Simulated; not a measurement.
**What strain does to ZrS2 (CdI2 type)**

ZrS2 in the CdI2 structure, relaxed with r2SCAN+rVV10. The symmetry is P-3m1 (No. 164, trigonal); a = 3.674 Å, c = 5.857 Å in the conventional setting, 22.83 Å³ an atom. Zr is surrounded by 6 S at 2.57 Å; S is surrounded by 3 Zr at 2.57 Å.

The axes x, y and z are those of this cell:
```
Zr S
1.0
     3.67440    0.00000    0.00000
    -1.83720    3.18212    0.00000
     0.00000    0.00000    5.85686
Zr S
1 2
Direct
  0.00000 0.00000 0.00000
  0.33333 0.66667 0.24623
  0.66667 0.33333 0.75377
```

Unstrained: With PBE the valence top lies at Γ–M (0.17 of the way from Γ) and the conduction bottom at L, 0.877 eV higher; the smallest vertical gap, at Γ, is 1.502 eV. The r2SCAN gap is indirect, 1.181 eV (Γ–M (0.17 of the way from Γ) to L), below the direct gap of 1.811 eV at Γ. With HSE06 the valence top lies at Γ–M (0.17 of the way from Γ) and the conduction bottom at L, 1.667 eV higher; the smallest vertical gap, at Γ, is 2.381 eV. Meshes: PBE 12×12×4, r2SCAN 12×12×4, HSE06 6×6×4. Strains are changes of length per length, and xy shears are angles. After each strain the atoms were relaxed again with r2SCAN+rVV10 within the symmetry that the strain leaves, so tilts or polar shifts that break it weren't tested; points keep the names that they have in the unstrained zone. No spin polarisation and no zero-point or thermal motion.

Changes of the least gap in eV (an overlap counts as a negative gap):
```json
{"strain": "uniaxial +2.13 % along x", "volume change (%)": "+2.1", "space group": "C2/m", "PBE": "+0.048", "r2SCAN": "+0.046", "HSE06": "+0.053"}
{"strain": "xy shear, engineering strain (angle) +2.62 %", "volume change (%)": "0.0", "space group": "P-1", "PBE": "-0.050", "r2SCAN": "-0.053", "HSE06": "–"}
```

Uniaxial +2.13 % along x, other directions held. HSE06: the gap goes from 1.667 to 1.720 eV (+0.053 eV). Stress change with PBE, compression positive: xx -2.67, yy -0.60, zz -0.27, yz +0.06 GPa.

Xy shear, engineering strain (angle) +2.62 %. r2SCAN: the gap goes from 1.181 to 1.128 eV (-0.053 eV); the edges go from Γ–M (0.17) → L to (-0.073, 0.089, 0) → L. Stress change with PBE, compression positive: xx -0.01, yy +0.05, zz -0.02, xy -1.36, xz +0.08 GPa.

Where an edge lies off the special points, it is a point of the mesh or the k point where a search put PBE's edge or least direct gap, reused for the other functionals, whose own edges may lie a little apart.

Coordinates of k points refer to the reciprocal vectors of the primitive cell of the runs.

The meshes of the hybrids are coarse, so their gaps aren't converged to the digits shown.

Wall-clock times with 3 atoms in the input: PBE single point (3 runs), 2.1 to 44 s each; r2SCAN single point (3 runs), 7.1 to 70 s each; HSE06 single point (2 runs), 1.8 min each. They ran on 2 to 4 threads (processor not recorded). The times give a sense of scale, and aren't a controlled comparison. The program was a development build.
